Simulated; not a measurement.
An input:

```yaml
crystal:
  lattice:
    - [2.4837320458, 0.0, 0.0]
    - [-1.2418660229, 2.1509750479, 0.0]
    - [0.0, 0.0, 4.0174234282]
  atoms:
    - { symbol: Mn, position: [0.3333333333, 0.6666666667, 0.25], spin: 3.0 }
    - { symbol: Mn, position: [0.6666666667, 0.3333333333, 0.75], spin: -3.0 }
hamiltonian:
  xc: pbesol
  pseudopotentials:
    kind: paw
    paw:
      Mn: "pseudopotentials/Mn.paw"
basis:
  ecutwfc: 420
  fft_grid_basis: typed
kpoints:
  mp_grid: { grid: [17, 17, 9], shift: [0, 0, 0] }
magnetization:
  spin_polarized: true
scf:
  occupations: { method: fermi_dirac, width: 0.05 }
  lower_state_search: "off"
output:
  stress: true
```

and its output:

```
Warning: the record states the generating functional pbe (its physics header spells it `PBE`), which answers neither for hamiltonian.xc's functional nor for the pbesol family's — results may be inconsistent (PPs are generated against a specific XC)
Engine: dft, x86_64-unknown-linux-gnu
Pseudopotentials: kind: paw
Pseudopotential: Mn, paw, valence charge 15, recommended cutoff 420 eV (normal) 
Functional definition: PBEsol
  exchange = pbesol_x
  correlation = pbesol_c
Crystal: 2 atoms, lattice volume = 21.463 Å³
Basis set: ecut = 420 eV, 391 PW (Γ)
Bands: 22, of which v1, the nominal top of the filled ones, is band 15 counted from 1 (14 counted from 0)
Symmetry: 12 space group operations
Space group: P-6m2 (ITA 187), of the structure as read, at distance tolerance 2.8e-5 Å
Magnetic group: BNS 194.267 (UNI 1497), of the structure as read, at distance tolerance 2.8e-5 Å
k-points: 165 of 2601 (time reversal used)
Non-local potential: Mn, projectors of the file, l = 0: 3, l = 1: 2, l = 2: 3, l = 3: 1
PAW form: soft (Blöchl's): semilocal exchange-correlation on the pseudo side does not see the compensation charge
PAW frozen core: Mn, regenerated for the run's functional, and the local potential with it (the file was generated under x = pbe(κ = 0.804, μ = 0.2195149727645171), c = pbe(β = 0.06672455060314922))
PAW one-centre angular grid: Mn, 590 points (default); XC on 64 Gauss nodes
Initial density: superposition of atomic densities (chi_scale 0.1, normalization cell)
Starting moments: Σ|m| = 6 μB on 2 of 2 sites
Starting magnetic order: antiferromagnet; an inversion exchanges its spin sublattices: spin-degenerate at every k-point
Initial wavefunctions: pseudopotential atomic-orbital guess
Functional: x = pbesol(κ = 0.804, μ = 0.12345679012345678), c = pbesol(β = 0.046)
SCF iter   1: F=—  HF=-7737.308694 eV  |F-HF|=—  |Δ(HF+E_count)|=         —  Δρ=1.19e-1 (↑1.19e-1 ↓1.19e-1)  dr2=1.92e0  dr2_m=2.16e0  M=0.000 μB ∫|m|=3.851 μB  β_m=0.30  ethr=3.10e-3  ⟨swp⟩=4.0  Hψ=26069  notcnv=0
Mixer restart at iter 1: flushing history
spin-set hold released at iteration 1 (the charge has settled, or the pull on large starting moments outlasts its swing): the magnetisation degrees of freedom join the quasi-Newton model from the next iteration; the mixer history was flushed
SCF iter   2: F=—  HF=-7737.105016 eV  |F-HF|=—  |Δ(HF+E_count)|=   2.04e-1  Δρ=8.15e-2 (↑8.15e-2 ↓8.15e-2)  dr2=4.07e-1  dr2_m=1.19e0  M=0.000 μB ∫|m|=3.731 μB  β_m=0.58  ethr=3.10e-3  ⟨swp⟩=2.7  Hψ=13077  notcnv=0  defer=466
SCF iter   3: F=—  HF=-7737.400597 eV  |F-HF|=—  |Δ(HF+E_count)|=   2.96e-1  Δρ=5.69e-2 (↑5.69e-2 ↓5.69e-2)  dr2=4.28e-1  dr2_m=4.96e-1  M=-0.000 μB ∫|m|=3.002 μB  β_m=0.60  ethr=1.36e-3  ⟨swp⟩=2.6  Hψ=9190  notcnv=0  defer=466
SCF iter   4: F=—  HF=-7737.469013 eV  |F-HF|=—  |Δ(HF+E_count)|=   6.84e-2  Δρ=1.67e-2 (↑1.67e-2 ↓1.64e-2)  dr2=1.82e-2  dr2_m=4.70e-2  M=0.000 μB ∫|m|=2.111 μB  β_m=0.64  ethr=1.36e-3  ⟨swp⟩=3.3  Hψ=16693  notcnv=0  defer=424
...
SCF iter  22: F=-7737.522077 eV  HF=-7737.522077 eV  |F-HF|=5.19e-9  |Δ(HF+E_count)|=   1.48e-7  Δρ=4.53e-6 (↑4.53e-6 ↓2.98e-6)  dr2=6.01e-9  dr2_m=5.98e-10  M=-0.000 μB ∫|m|=0.079 μB  β_m=0.98  ethr=2.60e-11  ⟨swp⟩=1.9  Hψ=29168  notcnv=0
iter 23 did not close the SCF: its close was put off for a magnetic moment that had not settled (scf_convergence_deferred on its scf_iter line)
SCF iter  23: F=-7737.522077 eV  HF=-7737.522077 eV  |F-HF|=2.34e-9  |Δ(HF+E_count)|=   8.50e-8  Δρ=3.11e-6 (↑3.11e-6 ↓1.26e-6)  dr2=2.61e-9  dr2_m=3.19e-10  M=-0.000 μB ∫|m|=0.067 μB  β_m=0.83  ethr=2.00e-11  ⟨swp⟩=1.9  Hψ=28626  notcnv=0
iter 24 did not close the SCF: its close was put off for a magnetic moment that had not settled (scf_convergence_deferred on its scf_iter line)
SCF iter  24: F=-7737.522077 eV  HF=-7737.522077 eV  |F-HF|=2.24e-9  |Δ(HF+E_count)|=   7.20e-8  Δρ=3.07e-6 (↑3.07e-6 ↓2.48e-6)  dr2=2.64e-9  dr2_m=1.98e-10  M=-0.000 μB ∫|m|=0.051 μB  β_m=0.96  ethr=8.69e-12  ⟨swp⟩=1.9  Hψ=28930  notcnv=0
iter 25 did not close the SCF: its close was put off for a magnetic moment that had not settled (scf_convergence_deferred on its scf_iter line)
SCF iter  25: F=-7737.522078 eV  HF=-7737.522078 eV  |F-HF|=1.11e-8  |Δ(HF+E_count)|=   2.55e-8  Δρ=3.98e-6 (↑3.98e-6 ↓2.93e-6)  dr2=1.18e-8  dr2_m=1.16e-10  M=-0.000 μB ∫|m|=0.042 μB  β_m=0.95  ethr=8.69e-12  ⟨swp⟩=1.6  Hψ=27488  notcnv=0  recentre
iter 26 did not close the SCF: its close was put off for a magnetic moment that had not settled (scf_convergence_deferred on its scf_iter line)
SCF iter  26: F=-7737.522078 eV  HF=-7737.522078 eV  |F-HF|=1.37e-8  |Δ(HF+E_count)|=   5.54e-9  Δρ=4.18e-6 (↑3.55e-6 ↓4.18e-6)  dr2=1.43e-8  dr2_m=1.28e-10  M=-0.000 μB ∫|m|=0.044 μB  β_m=0.07  ethr=8.69e-12  ⟨swp⟩=2.0  Hψ=24281  notcnv=0
iter 27 did not close the SCF: its close was put off for a magnetic moment that had not settled (scf_convergence_deferred on its scf_iter line)
SCF iter  27: F=-7737.522078 eV  HF=-7737.522078 eV  |F-HF|=1.06e-10  |Δ(HF+E_count)|=   2.80e-9  Δρ=1.17e-6 (↑1.17e-6 ↓7.90e-7)  dr2=1.62e-10  dr2_m=9.56e-11  M=-0.000 μB ∫|m|=0.043 μB  β_m=0.59  ethr=8.69e-12  ⟨swp⟩=1.9  Hψ=23107  notcnv=0
iter 28 did not close the SCF: its close was put off for a magnetic moment that had not settled (scf_convergence_deferred on its scf_iter line)
SCF iter  28: F=-7737.522078 eV  HF=-7737.522078 eV  |F-HF|=1.62e-10  |Δ(HF+E_count)|=   1.99e-8  Δρ=1.02e-6 (↑1.02e-6 ↓6.84e-7)  dr2=1.96e-10  dr2_m=4.74e-11  M=-0.000 μB ∫|m|=0.032 μB  β_m=0.79  ethr=1.00e-12  ⟨swp⟩=1.5  Hψ=29035  notcnv=0
SCF iter  29: F=-7737.522078 eV  HF=-7737.522078 eV  |F-HF|=9.19e-11  |Δ(HF+E_count)|=   1.11e-8  Δρ=5.17e-7 (↑5.17e-7 ↓3.34e-7)  dr2=1.05e-10  dr2_m=8.44e-12  M=-0.000 μB ∫|m|=0.021 μB  ethr=1.00e-12  ⟨swp⟩=1.5  Hψ=28767  notcnv=0
SCF 1 converged in 29 iterations: F = -7737.522078 eV  dr2 = 1.05e-10
SCF converged after 29 iterations
Magnetization: -0.0000 μB (15.0000 up, 15.0000 down)
Absolute magnetization: 0.0214 μB (∫|ρ↑−ρ↓|, with the PAW one-centre terms)
Spin contamination: 0.0001 ħ² per cell (⟨S²⟩ above its minimum at these occupations)
Per-site moments (μB) at R_I (Å): [(0.010213714975752661, 1.018067302304386), (-0.010217220157065882, 1.018067302304386)]
Free energy (F): -7737.522078 eV
Harris-Foulkes:  -7737.522078 eV  (|F-HF|=9.19e-11)
Internal energy: -7737.500268 eV  (E = F + TS)
E sigma→0 (E₀):  -7737.511173 eV
Entropy (-TS):   -0.021809 eV (-10.905 meV/atom)
Fermi energy:    20.058860 eV
--- Per-component energies (eV) ---
  E_band       = -315.800057
  E_kinetic    = 617.503762
  E_local      = -3120.941503  (includes V_loc(G=0)·N_el)
  E_nonlocal   = 474.967523
  E_hartree    = 1295.966464
  E_xc         = -230.486838
  E_vxc        = -296.520125  (∫ρ·V_xc dr)
  E_paw        = -2532.593836  (= ΣΔE_a)
  E_vpaw       = -582.742214  (= ΣTr[D̂ρ^β])
  E_aug_tail   = -0.000018  (compensation charges beyond the density's cutoff)
  E_ewald      = -4242.255124
  E_core_change = 0.339301  (= ΣΔE_core)
  E_smearing   = -0.021809  (= −TS)
  E_closure    = 0.000000  (closes the sum)
  Σ components = -7737.522078   (vs F -7737.522078, Δ=0.00e0)
--- Stress (GPa, compression-positive) ---
      -11.085758       0.000000      -0.000000
        0.000000     -11.085758       0.000000
       -0.000000       0.000000     -11.233895
  P = ⅓ Tr σ = -11.1351 GPa (-111.351 kbar)
```

Time and hardware: the PBEsol equation of state behind this (2 atoms in its input) took 42 s (wall time) on 2 threads of Intel Xeon Platinum 8259CL (Skylake/Cascade Lake). The host was shared with other jobs. The program was a development build.
